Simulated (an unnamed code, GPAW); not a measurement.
SrBrF: PBE in single-zeta orbitals, run from Python

These are simulated results from GPAW 26.7.0, not measurements. The cell was built from a prototype and was relaxed with r2SCAN in plane waves (unnamed code). It may be hypothetical. It is a single sheet, repeated along a and b, with vacuum along c. All runs are without spin polarisation.

The sheet's in-plane cell has a = 3.962 Å, b = 3.962 Å (γ = 120.0°), and its outermost atoms lie 3.03 Å apart along the normal. Around Sr lie 3 F at 2.52 Å and 3 Br at 3.02 Å; around F lie 3 Sr at 2.52 Å and 1 Br at 3.03 Å; around Br lie 3 Sr at 3.02 Å and 1 F at 3.03 Å.

The basis is minimal: single zeta, one radial function for each shell that the log's basis lists. It describes the filled bands fairly and the empty ones poorly.

Input script:

```python
import json
from ase import Atoms
from gpaw import GPAW, PW, FermiDirac

atoms = Atoms(['Sr', 'F', 'Br'],
              cell=[[3.962269, 0.0, -0.0], [-1.981135, 3.431426, 0.0], [-0.0, -0.0, 30.72112]],
              scaled_positions=[[0.333333, 0.666667, 0.302875], [0.666667, 0.333333, 0.337375], [0.666667, 0.333333, 0.238624]],
              pbc=True)
calc = GPAW(mode='lcao', basis='sz(dzp)', h=0.2, xc='PBE', kpts={'size': (6, 6, 1), 'gamma': True},
            occupations=FermiDirac(0.02), maxiter=100, legacy_gpaw=True, txt='gpaw.txt')
atoms.calc = calc
res = {'energy': atoms.get_potential_energy(force_consistent=True)}
res['electrons'] = calc.get_number_of_electrons()
res['k'] = calc.get_ibz_k_points().tolist()
res['levels'] = [calc.get_eigenvalues(kpt=i).tolist() for i in range(len(res['k']))]
points = [[0.0, 0.0, 0.0], [0.5, 0.0, 0.0], [0.333333, 0.333333, 0.0]]
bands = calc.fixed_density(kpts=points, symmetry='off', txt='bands.txt')
res['points'] = [bands.get_eigenvalues(kpt=i).tolist() for i in range(len(points))]
json.dump(res, open('results.json', 'w'))
print('free energy (eV):', round(res['energy'], 5))
```

Command: `python run.py`.

The log gpaw.txt, trimmed of paths, versions and times, then the last line on the terminal. An iter line gives the energy in eV and the logarithms of the changes of orbitals (plane waves alone) and density (c: converged):

```
___ ___ ___ _ _ _
 |   |   |_  | | | |

 | | | | | . | | | |

 |__ |  _|___|_____|  26.7.0
 |___|_|

Input parameters:
  basis: sz(dzp)
  h: 0.2
  kpts: {gamma: True,
         size: (6, 6, 1)}
  maxiter: 100
  mode: lcao
  occupations: {fixmagmom: False,
                name: fermi-dirac,
                width: 0.02}
  xc: PBE

System changes: positions, numbers, cell, pbc, initial_charges, initial_magmoms

Initialize ...

species:
  Sr:
    name:    Strontium
    Z:       38.0
    valence: 10
    core:    28
    charge:  0.0  # [|e|]
    compensation charges:
      type: gauss
      rc: 0.40  # [Å]
      lmax: 2
    cutoffs:
      filter: 2.39  # [Å]
      core: 1.85  # [Å]
    projectors
    | kind |    occ | energy [eV] | rcut [Å] |

    |------|--------|-------------|----------|

    |   4s |  2.000 |     -40.883 |    1.291 |

    |   5s |  2.000 |      -3.525 |    1.291 |

    |   4p |  6.000 |     -22.826 |    1.291 |

    |    p |        |       4.386 |    1.291 |

    |    d |        |       0.000 |    1.254 |

    LCAO basis set for Sr:
      Name: sz(dzp)
      Number of radial functions: 5
      Number of spherical harmonics: 13
        l=0, rc=4.2969 Bohr: 4s-sz confined orbital
        l=0, rc=11.4688 Bohr: 5s-sz confined orbital
        l=1, rc=5.0781 Bohr: 4p-sz confined orbital
        l=1, rc=14.8281 Bohr: 5p-sz confined orbital
        l=2, rc=11.1875 Bohr: 4d-sz confined orbital
      Number of RI-basis functions 0

  F:
    name:    Fluorine
    Z:       9.0
    valence: 7
    core:    2
    charge:  0.0  # [|e|]
    compensation charges:
      type: gauss
      rc: 0.20  # [Å]
      lmax: 2
    cutoffs:
      filter: 1.14  # [Å]
      core: 0.74  # [Å]
    projectors
    | kind |    occ | energy [eV] | rcut [Å] |

    |------|--------|-------------|----------|

    |   2s |  2.000 |     -29.898 |    0.635 |

    |   2p |  5.000 |     -11.110 |    0.635 |

    |    s |        |      -2.687 |    0.635 |

    |    p |        |      16.102 |    0.635 |

    |    d |        |       0.000 |    0.635 |

    LCAO basis set for F:
      Name: sz(dzp)
      Number of radial functions: 2
      Number of spherical harmonics: 4
        l=0, rc=3.8594 Bohr: 2s-sz confined orbital
        l=1, rc=4.8750 Bohr: 2p-sz confined orbital
      Number of RI-basis functions 0

  Br:
    name:    Bromine
    Z:       35.0
    valence: 7
    core:    28
    charge:  0.0  # [|e|]
    compensation charges:
      type: gauss
      rc: 0.35  # [Å]
      lmax: 2
    cutoffs:
      filter: 1.98  # [Å]
      core: 2.38  # [Å]
    projectors
    | kind |    occ | energy [eV] | rcut [Å] |

    |------|--------|-------------|----------|

    |   4s |  2.000 |     -20.121 |    1.111 |

    |   4p |  5.000 |      -7.861 |    1.111 |

    |    s |        |       7.091 |    1.111 |

    |    p |        |      19.351 |    1.111 |

    |    d |        |       0.000 |    1.111 |

    LCAO basis set for Br:
      Name: sz(dzp)
      Number of radial functions: 2
      Number of spherical harmonics: 4
        l=0, rc=5.3594 Bohr: 4s-sz confined orbital
        l=1, rc=6.8125 Bohr: 4p-sz confined orbital
      Number of RI-basis functions 0

Reference energy: -160113.098522  # eV

Spin-paired calculation

Convergence criteria:
 Maximum [total energy] change in last 3 cyles: 0.0005 eV / valence electron
 Maximum integral of absolute [dens]ity change: 0.0001 electrons / valence electron
 Maximum integral of absolute [eigenst]ate change: 4e-08 eV^2 / valence electron
 Maximum number of scf [iter]ations: 100
 (Square brackets indicate name in SCF output, whereas a 'c' in
 the SCF output indicates the quantity has converged.)

Symmetries present (total): 1

  ( 1  0  0)
  ( 0  1  0)
  ( 0  0  1)

36 k-points: 6 x 6 x 1 Monkhorst-Pack grid + [1/12,1/12,0.000000]
20 k-points in the irreducible part of the Brillouin zone
       k-points in crystal coordinates                weights
   0:     0.00000000    0.00000000    0.00000000          1/36
   1:     0.00000000    0.16666667    0.00000000          2/36
   2:     0.00000000    0.33333333    0.00000000          2/36
   3:     0.00000000    0.50000000    0.00000000          1/36
   4:     0.16666667   -0.33333333    0.00000000          2/36
   5:     0.16666667   -0.16666667    0.00000000          2/36
   6:     0.16666667    0.00000000    0.00000000          2/36
   7:     0.16666667    0.16666667    0.00000000          2/36
   8:     0.16666667    0.33333333    0.00000000          2/36
   9:     0.16666667    0.50000000    0.00000000          2/36
          ...
  19:     0.50000000    0.50000000    0.00000000          1/36

Wave functions: LCAO
  Diagonalizer: Serial LAPACK
  Atomic Correction: dense with blas
  Data-type: complex

Occupation numbers: Fermi-Dirac:
  width: 0.0200  # eV

Eigensolver
   LCAO using direct dense diagonalizer

Densities:
  Coarse grid: 16*16*152 grid
  Fine grid: 32*32*304 grid
  Total Charge: 0.000000

Density mixing:
  Method: separate
  Backend: msr1
  Linear mixing parameter: 0.05
  old densities: 10
  Width of damping distribution: 1.1
  Damping of long wavelength oscillations: 20

Hamiltonian:
  XC and Coulomb potentials evaluated on a 32*32*304 grid
  Using the PBE Exchange-Correlation functional
  Interpolation: tri-quintic (5. degree polynomial)
  Poisson solver: FastPoissonSolver using
    Stencil: 8*3+1=25 point O(h^6) finite-difference Laplacian
    FFT axes: [np.int64(0), np.int64(1), np.int64(2)]
    FST axes: []

XC parameters: PBE with 2 nearest neighbor stencil

Total number of cores used: 1

Number of atoms: 3
Number of atomic orbitals: 21
Number of bands in calculation: 13
Number of valence electrons: 24
Bands to converge: occupied
Positions:
   0 Sr    -0.000002    2.287618    9.304659    ( 0.0000,  0.0000,  0.0000)
   1 F      1.981136    1.143808   10.364538    ( 0.0000,  0.0000,  0.0000)
   2 Br     1.981136    1.143808    7.330797    ( 0.0000,  0.0000,  0.0000)

Unit cell:
           periodic     x           y           z      points  spacing
  1. axis:    yes    3.962269    0.000000   -0.000000    16     0.2145
  2. axis:    yes   -1.981135    3.431426    0.000000    16     0.2145
  3. axis:    yes   -0.000000   -0.000000   30.721120   152     0.2021

  Lengths:   3.962269   3.962270  30.721120
  Angles:   90.000000  90.000000 120.000003

Effective grid spacing dv^(1/3) = 0.2206

iter:   1   -12.260841        c
iter:   2   -12.046857        c -1.24
iter:   3   -11.344822        c -1.27
iter:   4   -11.318351        c -1.76
iter:   5   -11.324353        c -1.95
iter:   6   -11.321449c       c -2.58
iter:   7   -11.321431c       c -3.12
iter:   8   -11.321383c       c -3.51
iter:   9   -11.321383c       c -4.26c

Converged after 9 iterations.

Energy contributions relative to reference atoms: (reference = -160113.098522)

Kinetic:        +36.280646
Potential:      -31.746840
External:        +0.000000
XC:             -16.564739
Entropy (-ST):   -0.000000
Local:           +0.709550
SIC:             +0.000000
--------------------------
Free energy:    -11.321383
Extrapolated:   -11.321383

Showing only first 2 kpts
 Kpt  Band  Eigenvalues  Occupancy
  0    10     -5.08100    2.00000
  0    11     -5.07960    2.00000
  0    12     -1.30414    0.00000

  1    10     -5.60838    2.00000
  1    11     -5.19834    2.00000
  1    12     -1.05319    0.00000

Fermi level: -3.43316

Gap: 3.775 eV
Transition (v -> c):
  (s=0, k=0, n=11, [0.00, 0.00, 0.00]) -> (s=0, k=0, n=12, [0.00, 0.00, 0.00])
No difference between direct/indirect transitions

free energy (eV): -11.32138
```

The gap in the log is over the mesh alone; results.json adds the listed points. PBE in single-zeta orbitals gives a gap of 3.78 eV. On the same cell, plane-wave PBE (unnamed code, 12×12×1 k points and the special points) gives a gap of 3.57 eV and r2SCAN a gap of 4.07 eV; on shared hosts these took about 17 and 45 core-seconds on the 3-atom cell. Semilocal gaps usually lie below measured ones.

Spin-orbit coupling is left out.
